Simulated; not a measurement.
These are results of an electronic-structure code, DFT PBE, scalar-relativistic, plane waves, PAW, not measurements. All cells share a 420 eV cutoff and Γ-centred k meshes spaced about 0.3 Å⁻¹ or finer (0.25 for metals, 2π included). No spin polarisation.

Relaxed structures of Si4C3, with energies over the first row. Coordination counts C atoms around Si (those within 1.25 times the shortest such distance or 1.15 times the sum of covalent radii, 1.27 where that leaves under three; the shortest distance is added where it exceeds 1.18 times the sum of covalent radii; a slash parts the counts of unlike sites).

```json
{"#": "1", "form": "P-43m", "sites": "Si 4e; C 3d", "V (Å³/atom)": "11.8", "coordination": "Si 3", "ΔE (meV/atom)": "0"}
{"#": "2", "form": "P6_3/m", "sites": "Si 2c, 6h; C 6h", "V (Å³/atom)": "12.7", "coordination": "Si 3", "ΔE (meV/atom)": "66"}
```

A further structure, relaxed alike:

```
CELL_PARAMETERS angstrom
3.13765 0.00000 0.00000
-1.56882 2.71728 0.00000
0.00000 0.00000 18.80784
ATOMIC_POSITIONS crystal
Si 0.66667 0.33333 0.26447
Si 0.33333 0.66667 0.13068
Si 0.00000 0.00000 0.99728
Si 0.33333 0.66667 0.80056
Si 0.66667 0.33333 0.66596
Si 0.00000 0.00000 0.39812
Si 0.33333 0.66667 0.53174
Si 0.33333 0.66667 0.92652
C 0.33333 0.66667 0.23115
C 0.00000 0.00000 0.09792
C 0.66667 0.33333 0.76821
C 0.33333 0.66667 0.63328
C 0.66667 0.33333 0.36518
C 0.00000 0.00000 0.49922
```

**Question.** Where does it fall in the ranking, and at what energy?

**Answer.** It is the lowest, 280 meV/atom below row 1, with space group P3m1 (No. 156) and 11.5 Å³/atom. Counting C atoms around Si, this cell has Si 1/3/4/6 from 3.5 Å and row 1 has Si 3. This cell holds Si–Si nets (shortest 2.25 Å); in row 1 the shortest Si–Si distance is 3.06 Å. Si on its first site is surrounded by 4 C at 1.89–1.92 Å; Si on its second site is surrounded by 4 C at 1.89–1.91 Å; Si on its third site is surrounded by 1 C at 1.89 Å and 3 Si at 2.25 Å; C on its first site has 4 Si at 1.89–1.92 Å; 10 more sites not described.

Trial moments fell under 0.15 μB along the way in P3m1, P-43m and P6_3/m; another start might hold them. Cells relaxed within their symmetry can be saddle points. Some candidate types were left out of the draw beforehand, so a known form may be missing.

Wall time of the runs, where recorded: PBE single point (6 runs, 7 to 14 atoms), 9.4 to 38 s each on one thread; PBE cell relaxation (3 runs, 7 to 14 atoms), 38 s to 3.1 min each on one thread; PBE phonon run, 11 min on 3 threads. They ran on Intel Xeon Platinum 8259CL (Skylake/Cascade Lake). Launch command of the longest: `dft run input.yaml --threads 3 --pin off --max-ram 7680MiB --backend cpu --events-out ev --progress --plain --runs-dir out`. The times give a sense of scale, and aren't a controlled comparison. The hosts were shared with other jobs. The program was a development build.
